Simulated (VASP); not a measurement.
# Mg: convergence, partial densities around the Fermi level

Mg, P6_3/mmc (no. 194), 2 atoms in the cell. LDA, partial densities in energy windows; PAW potentials Mg (LDA set). VASP 6.6.1.

Wanted: states in the windows, as if all were filled within 5 %; shares of the elements in the window within 0.02.

POSCAR:
```
Mg
1.0
    3.2093000000      0.0000000000      0.0000000000
   -1.6046500000      2.7793353284      0.0000000000
    0.0000000000      0.0000000000      5.2103000000
Mg
2
Direct
    0.6666666667      0.3333333333      0.7500000000
    0.3333333333      0.6666666667      0.2500000000
```

The series start from k mesh: 10 × 10 × 5; Cutoff ENCUT (eV): 500; Smearing SIGMA (eV): 0.05; PREC: Accurate. Each series keeps the choices made before it, and each single choice may use up half of a tolerance. Times cover all steps of a run.

## k mesh

| k mesh | States in the windows, as if all were filled, largest deviation against the largest value | Shares of the elements in the window, largest deviation | Time (s) |
|---|---|---|---|
| 5 × 5 × 3 | 31 % | 0.000 | 7.2 |
| 7 × 7 × 4 | 15 % | 0.000 | 9.0 |
| 10 × 10 × 5 | 4.3 % | 0.000 | 9.1 |
| 13 × 13 × 7 | 7 % | 0.000 | 17 |
| 17 × 17 × 9 | 3 % | 0.000 | 29 |
| 21 × 21 × 11 | 3.1 % | 0.000 | 46 |
| 26 × 26 × 14 (reference) | 0 % | 0.000 | 75 |

Chosen: 26 × 26 × 14; the next looser run is off by more than half of the tolerance, so convergence isn't shown beyond this value.

## Cutoff ENCUT (eV)

| Cutoff ENCUT (eV) | States in the windows, as if all were filled, largest deviation against the largest value | Shares of the elements in the window, largest deviation |
|---|---|---|
| 250 | 0 % | 0.000 |
| 300 | 0.0009 % | 0.000 |
| 350 | 0.0009 % | 0.000 |
| 400 | 0.0009 % | 0.000 |
| 500 | 0 % | 0.000 |
| 600 | 0 % | 0.000 |
| 750 (reference) | 0 % | 0.000 |

Chosen: 250, the loosest value from which every tighter one stays within half of the tolerance.

## Smearing SIGMA (eV)

| Smearing SIGMA (eV) | States in the windows, as if all were filled, largest deviation against the largest value | Shares of the elements in the window, largest deviation |
|---|---|---|
| 0.3 | 2.1 % | 0.000 |
| 0.2 | 2.1 % | 0.000 |
| 0.1 | 1.6 % | 0.000 |
| 0.05 | 0 % | 0.000 |
| 0.02 (reference) | 0 % | 0.000 |

Chosen: 0.3.

These runs use the 26 × 26 × 14 mesh, and narrower widths need denser meshes.

## PREC

| PREC | States in the windows, as if all were filled, largest deviation against the largest value | Shares of the elements in the window, largest deviation |
|---|---|---|
| Accurate | 0 % | 0.000 |
| Normal | 0 % | 0.000 |
| Single | 0 % | 0.000 |

Chosen: Normal; it ran faster than the first row here, though the host's load varied.

## All choices together

| Input | States in the windows, as if all were filled, largest deviation against the largest value | Shares of the elements in the window, largest deviation | Time (s) |
|---|---|---|---|
| program defaults, k points 0.5 per Å apart (naive) | 31 % | 0.000 | 3.4 |
| chosen settings | 2.1 % | 0.000 | 18 |
| reference settings throughout | 0 % | 0.000 | 118 |

The chosen settings stay within the tolerance of the reference run, but the reference itself isn't shown to be converged in: k mesh.

Values of the reference run: States in the windows, as if all were filled: 0.4328, 0.8081, 0.9387, 1.108 electrons a cell; Shares of the elements in the window: 1, 1, 1, 1.

## The input

INCAR.step1:
```
ALGO = Normal
EDIFF = 1E-6
ENCUT = 250
GGA = CA
ISMEAR = 0
KPAR = 2
LASPH = T
LCHARG = F
LREAL = F
LWAVE = T
NBANDS = 13
NELM = 120
PREC = Normal
SIGMA = 0.3
```

INCAR.step2, as INCAR.step1 but for:
```
- KPAR = 2
- LWAVE = T
+ EINT = -0.25 0.25
+ ISTART = 1
+ LPARD = T
+ LWAVE = F
+ NBMOD = -3
```

INCAR.step3, as INCAR.step2 but for:
```
- EINT = -0.25 0.25
+ EINT = -1 0
```

INCAR.step4 to INCAR.step5 change the same tag again: EINT = 0 1, -5 -3.

KPOINTS:
```
Automatic mesh
0
Gamma
  26 26 14
  0 0 0
```

Commands (each step's output is kept before the next begins):
```
cat potpaw_LDA.64/Mg/POTCAR > POTCAR
cp INCAR.step1 INCAR
mpirun -np 2 vasp_std > vasp.out
cp INCAR.step2 INCAR
mpirun -np 1 vasp_std > vasp.out
cp INCAR.step3 INCAR
mpirun -np 1 vasp_std > vasp.out
cp INCAR.step4 INCAR
mpirun -np 1 vasp_std > vasp.out
cp INCAR.step5 INCAR
mpirun -np 1 vasp_std > vasp.out
```

The chosen input took VASP 6.6.1 18 s on 2 cores (AMD EPYC 9R45 (Zen 5)), a shared host.

## An input that fails: window meant from the Fermi level but read as absolute energies

It runs to its end, but against the unchanged starting input it is off by 70 % in the states in the windows, as if all were filled, 0.000 in the shares of the elements in the window.

Changes against the starting input:
```
(steps 2 and 3 and 4 and 5)
- NBMOD = -3
+ NBMOD = -2
```
